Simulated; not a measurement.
An input:

```yaml
crystal:
  lattice:
    - [4.4309304308, 0.0, 0.0]
    - [-2.2154652154, 3.8372983155, 0.0]
    - [0.0, 0.0, 2.7740722653]
  atoms:
    - { symbol: Re, position: [0.0, 0.0, 0.0] }
    - { symbol: Re, position: [0.3333333333, 0.6666666667, 0.5] }
    - { symbol: Re, position: [0.6666666667, 0.3333333333, 0.5] }
hamiltonian:
  xc: lda
  pseudopotentials:
    kind: paw
    paw:
      Re: "pseudopotentials/Re.paw"
basis:
  ecutwfc: 420
  fft_grid_basis: typed
kpoints:
  mp_grid: { grid: [10, 10, 13], shift: [0, 0, 0] }
magnetization:
  spin_polarized: false
scf:
  occupations: { method: fermi_dirac, width: 0.1 }
  lower_state_search: "off"
output:
  stress: true
```

and its output:

```
Warning: the record states the generating functional pbe (its physics header spells it `PBE`), which answers neither for hamiltonian.xc's functional nor for the lda family's — results may be inconsistent (PPs are generated against a specific XC)
Engine: dft, aarch64-unknown-linux-gnu
Pseudopotentials: kind: paw
Pseudopotential: Re, paw, valence charge 15, recommended cutoff 420 eV (normal) 
Functional definition: SPW92
  exchange = slater_x
  correlation = pw_c
Crystal: 3 atoms, lattice volume = 47.167 Å³
Basis set: ecut = 420 eV, 939 PW (Γ)
Bands: 27, of which v1, the nominal top of the filled ones, is band 23 counted from 1 (22 counted from 0)
Symmetry: 24 space group operations
Space group: P6/mmm (ITA 191), of the structure as read, at distance tolerance 3.6e-5 Å
k-points: 98 of 1300
Non-local potential: Re, projectors of the file, l = 0: 3, l = 1: 2, l = 2: 2, l = 3: 1
PAW form: soft (Blöchl's): semilocal exchange-correlation on the pseudo side does not see the compensation charge
PAW frozen core: Re, regenerated for the run's functional, and the local potential with it (the file was generated under x = pbe(κ = 0.804, μ = 0.2195149727645171), c = pbe(β = 0.06672455060314922))
PAW one-centre angular grid: Re, 590 points (default); XC on 64 Gauss nodes
Initial density: superposition of atomic densities (neutral atoms: chi_scale 0, normalization atom), corrected by the library's trained network
Initial wavefunctions: pseudopotential atomic-orbital guess
Functional: x = slater, c = lda
SCF iter   1: F=—  HF=-31822.139358 eV  |F-HF|=—  |Δ(HF+E_count)|=         —  Δρ=1.19e-2  dr2=6.54e-2  ethr=1.77e-3  ⟨swp⟩=5.1  Hψ=9518  notcnv=0
SCF iter   2: F=—  HF=-31822.135917 eV  |F-HF|=—  |Δ(HF+E_count)|=   3.44e-3  Δρ=7.34e-3  dr2=3.00e-2  ethr=1.45e-4  ⟨swp⟩=1.0  Hψ=3430  notcnv=0
SCF iter   3: F=—  HF=-31822.132379 eV  |F-HF|=—  |Δ(HF+E_count)|=   3.54e-3  Δρ=6.05e-4  dr2=7.90e-5  ethr=6.67e-5  ⟨swp⟩=2.0  Hψ=3141  notcnv=0
SCF iter   4: F=—  HF=-31822.132359 eV  |F-HF|=—  |Δ(HF+E_count)|=   2.03e-5  Δρ=1.74e-4  dr2=1.33e-5  ethr=1.75e-7  ⟨swp⟩=2.6  Hψ=4996  notcnv=0
SCF iter   5: F=—  HF=-31822.132356 eV  |F-HF|=—  |Δ(HF+E_count)|=   2.59e-6  Δρ=2.16e-5  dr2=2.55e-7  ethr=2.95e-8  ⟨swp⟩=2.5  Hψ=4376  notcnv=0
SCF iter   6: F=-31822.132356 eV  HF=-31822.132356 eV  |F-HF|=6.55e-11  |Δ(HF+E_count)|=   2.60e-8  Δρ=4.84e-6  dr2=4.14e-9  ethr=2.22e-10  ⟨swp⟩=4.0  Hψ=8525  notcnv=0
SCF 1 converged in 6 iterations: F = -31822.132356 eV  dr2 = 4.14e-9
SCF converged after 6 iterations
Free energy (F): -31822.132356 eV
Harris-Foulkes:  -31822.132356 eV  (|F-HF|=6.55e-11)
Internal energy: -31822.056484 eV  (E = F + TS)
E sigma→0 (E₀):  -31822.094420 eV
Entropy (-TS):   -0.075872 eV (-25.291 meV/atom)
Fermi energy:    21.883014 eV
--- Per-component energies (eV) ---
  E_band       = -306.000950
  E_kinetic    = 1616.668459
  E_local      = -2482.111617  (includes V_loc(G=0)·N_el)
  E_nonlocal   = 163.469184
  E_hartree    = 875.390953
  E_xc         = -1199.250785
  E_vxc        = -909.860915  (∫ρ·V_xc dr)
  E_paw        = -25205.250733  (= ΣΔE_a)
  E_vpaw       = -444.947158  (= ΣTr[D̂ρ^β])
  E_aug_tail   = -0.000206  (compensation charges beyond the density's cutoff)
  E_ewald      = -5591.928966
  E_core_change = 0.957228  (= ΣΔE_core)
  E_smearing   = -0.075872  (= −TS)
  E_closure    = 0.000000  (closes the sum)
  Σ components = -31822.132356   (vs F -31822.132356, Δ=0.00e0)
--- Stress (GPa, compression-positive) ---
      -25.970394       0.000000       0.000000
        0.000000     -25.970394       0.000000
        0.000000       0.000000     -23.309307
  P = ⅓ Tr σ = -25.0834 GPa (-250.834 kbar)
```

Cost: the run behind this (3 atoms in its input) took 3 s of wall time on 2 threads of Arm Neoverse V1. The host was shared with other jobs. The program was a development build.
